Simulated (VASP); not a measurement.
# LaAs in VASP: one cell, several levels of theory

LaAs built on the zincblende prototype, under -0.6 % strain along z alone is computed at one geometry. Runs: PBE, r2SCAN. The results are then set beside those of the unnamed code for the same cell. This is a trial cell built on a prototype, not taken from a measured structure, and it needn't be the compound's ground state.

Program: VASP 6.6.1. PAW datasets, plane waves. No spin polarisation and no zero-point or thermal motion; the cell was built from a prototype and may be hypothetical.

## 1. The structure to begin with

The cell comes from an earlier relaxation with r2SCAN in another program, then strained, with the atoms relaxed again.

Space group I-4m2 (No. 119), tetragonal; a = 4.809 Å, c = 6.761 Å in the conventional setting, 39.08 Å³ an atom. La has 4 As at 2.94 Å; As has 4 La at 2.94 Å.

The structure in full:

Space group I-4m2 (No. 119). a = 4.809 Å, b = 4.809 Å, c = 6.761 Å, α = 90.00°, β = 90.00°, γ = 90.00°
```tsv
atom	site	symmetry	x	y	z
La	2a	-4m2	0.0000	0.0000	0.0000
As	2c	-4m2	0.0000	0.5000	0.2500
```

## 2. PBE

INCAR reads:

```
ENCUT = 520.000000
SIGMA = 0.020000
EDIFF = 1.00e-07
GGA = PE
PREC = Accurate
IBRION = -1
ISIF = 2
ISMEAR = -1
NBANDS = 15
NELM = 120
NSW = 0
LASPH = .TRUE.
LCHARG = .FALSE.
LWAVE = .FALSE.
LREAL = .FALSE.
```

KPOINTS reads:

```
KPOINTS created by Atomic Simulation Environment
0
Gamma
6 6 6
0 0 0
```

KPOINTS_OPT reads:

```
special points
6
Reciprocal
0.0000000000 0.0000000000 0.0000000000 1
-0.5000000000 -0.5000000000 0.0000000000 1
-0.3750000000 -0.3750000000 0.2500000000 1
-0.3750000000 0.0000000000 0.3750000000 1
0.0000000000 0.0000000000 0.5000000000 1
-0.5000000000 -0.2500000000 0.2500000000 1
```

POSCAR reads:

```
La As
 1.0000000000000000
     0.0000000000000000    3.4001315603000002    3.3804107972000002
     3.4001315603000002    0.0000000000000000    3.3804107972000002
     3.4001315603000002    3.4001315603000002    0.0000000000000000
 La  As
   1   1
Cartesian
  0.0000000000000000  0.0000000000000000  0.0000000000000000
  1.7000657801500001  1.7000657801500001  1.6902053986000001
```

Potentials: the recommended PBE PAW datasets, 16 valence electrons in the neutral cell.

Launch:

```console
> mpirun -np 1 vasp_std
```

## 3. r2SCAN

INCAR reads:

```
ENCUT = 520.000000
SIGMA = 0.010000
EDIFF = 1.00e-07
ALGO = Normal
METAGGA = R2SCAN
PREC = Accurate
IBRION = -1
ISIF = 2
ISMEAR = 0
NBANDS = 15
NELM = 120
NSW = 0
LASPH = .TRUE.
LCHARG = .FALSE.
LWAVE = .FALSE.
LREAL = .FALSE.
```

KPOINTS is that of step 2.

KPOINTS_OPT is that of step 2.

POSCAR is that of step 2.

**Question.** What will these runs give? Wanted: for each run, gap; pressure; the unnamed code: gap; the unnamed code: pressure.

**Answer**, as computed:

| level | gap (eV) | pressure (GPa) | unnamed code: gap (eV) | unnamed code: pressure (GPa) |
| --- | --- | --- | --- | --- |
| PBE | 1.43 | 0.40 | 1.44 | 0.40 |
| r2SCAN | 1.68 | 0.20 | 1.68 | 0.26 |

In words: The gap runs from 1.43 eV (PBE) to 1.68 eV (r2SCAN). Spin-orbit coupling is left out, though the cell holds La (Z = 57); in an element this heavy it can shift bands and gaps by tenths of an eV. The two programs agree on the gap within 0.02 eV, far less than the spread between functionals. The two codes have different PAW datasets and cutoffs. VASP's cell holds 16 valence electrons and the unnamed code's 26.

Wall-clock times with 2 atoms in the input: PBE single point, 82 s; r2SCAN single point, 4.6 min. They ran on one MPI rank of Intel Xeon Platinum 8488C. The times give a sense of scale, and aren't a controlled comparison. The hosts were shared with other jobs, which can slow a run.
